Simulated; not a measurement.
Computed with an electronic-structure code, DFT PBE, scalar-relativistic, plane waves, PAW. Settings: cutoff 420 eV, Γ-centred meshes spaced at most about 0.3 Å⁻¹, and about 0.25 Å⁻¹ or finer for metals (2π included), Gaussian smearing. No spin polarisation.

Temperature and zero-point effects are left out.

Two forms of Zr3PdSe4 were relaxed alike.

A. Space group I-43m (No. 217), cubic, a = 6.710 Å. Zr has 4 Se at 2.81 Å, 4 Se at 3.03 Å, 2 Pd at 3.35 Å and 4 Zr at 3.35 Å; Pd is surrounded by 4 Se at 2.59 Å, 4 Se at 3.23 Å and 6 Zr at 3.35 Å; around Se lie 1 Pd at 2.59 Å, 3 Zr at 2.81 Å, 3 Zr at 3.03 Å, 1 Pd at 3.23 Å and 6 Se at 3.40 Å.

B. Space group P6_3/mmc (No. 194), hexagonal, a = 7.221 Å, c = 7.173 Å. Around Zr lie 6 Se at 2.75 Å; around Pd lie 6 Se at 2.76 Å; around Se on a site of symmetry -6m2 lie 6 Zr at 2.75 Å; around Se on a site of symmetry mm2 lie 4 Zr at 2.75 Å and 2 Pd at 2.76 Å.

Question: Which would you expect to be lower, and how large is the difference?

Answer: B is lower, by 71 meV/atom. A has Zr and Pd ordered on caesium chloride sites, space group I-43m (No. 217), 18.9 Å³/atom and no gap on its mesh; B has space group P6_3/mmc (No. 194), 20.2 Å³/atom and no gap. Counting Se atoms around Pd and Zr (those within 1.25 times the shortest such distance or 1.15 times the sum of covalent radii, 1.27 where that leaves under three; a plus sign parts nearer from farther groups), A has Zr 8, Pd 4+4 and B has Zr 6, Pd 6. The lower one is the more open, so pressure narrows the difference. Both come from invented guesses. The lowest form computed isn't among them: it has Zr and Pd ordered on tungsten carbide sites, space group P-6m2 (No. 187), 20.3 Å³/atom and lies 33 meV/atom below the best shown.

Cells relaxed within their symmetry can be saddle points. Some types were kept out of the candidates beforehand, so the set may lack a known form.
